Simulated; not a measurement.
Cu Kα1 powder pattern (kinematic, no thermal factors).
2θ (°) (relative intensity): 15.91 (35), 21.81 (35), 27.11 (22), 32.13 (1), 38.25 (92), 39.17 (100), 41.67 (21), 44.46 (6), 47.51 (5), 50.79 (2), 54.28 (8), 55.90 (36), 60.06 (5), 62.56 (5), 67.21 (3), 68.34 (4), 69.15 (16), 69.76 (37), 71.48 (4), 71.59 (9), 80.06 (12), 81.11 (5), 81.88 (10), 84.09 (3), 84.19 (6), 86.00 (2), 88.20 (2)

The pattern is computed from a structure relaxed with DFT PBE, scalar-relativistic, plane waves, PAW. No spin polarisation. Its elements are Ge, Hf.

Task: Give the structure.

Result: Hf2Ge3.
Space group P-3m1 (No. 164). a = 4.702 Å, b = 4.702 Å, c = 5.567 Å, α = 90.00°, β = 90.00°, γ = 120.00°
```tsv
atom	site	symmetry	x	y	z
Hf	2d	3m.	0.3333	0.6667	0.1241
Ge	1a	-3m.	0.0000	0.0000	0.0000
Ge	2d	3m.	0.3333	0.6667	0.6179
```

A pattern alone doesn't exclude other cells with like lines; this is the one computed.

Another cell of Hf2Ge3 relaxed alike, in P6/mmm, lies 37 meV/atom lower, so this cell isn't the stable form at this level.

The cell was found from a structure generator's guess, not taken from experiment.

Wall time of the runs with 5 atoms in the input, where recorded: PBE cell relaxation (2 runs), 2 to 4.8 min each on one thread of Intel Xeon at 2.7 GHz; PBE single point, 7.6 min on one thread of AMD EPYC 7571. The times give a sense of scale, and aren't a controlled comparison. The hosts were shared, and the program was a development build.
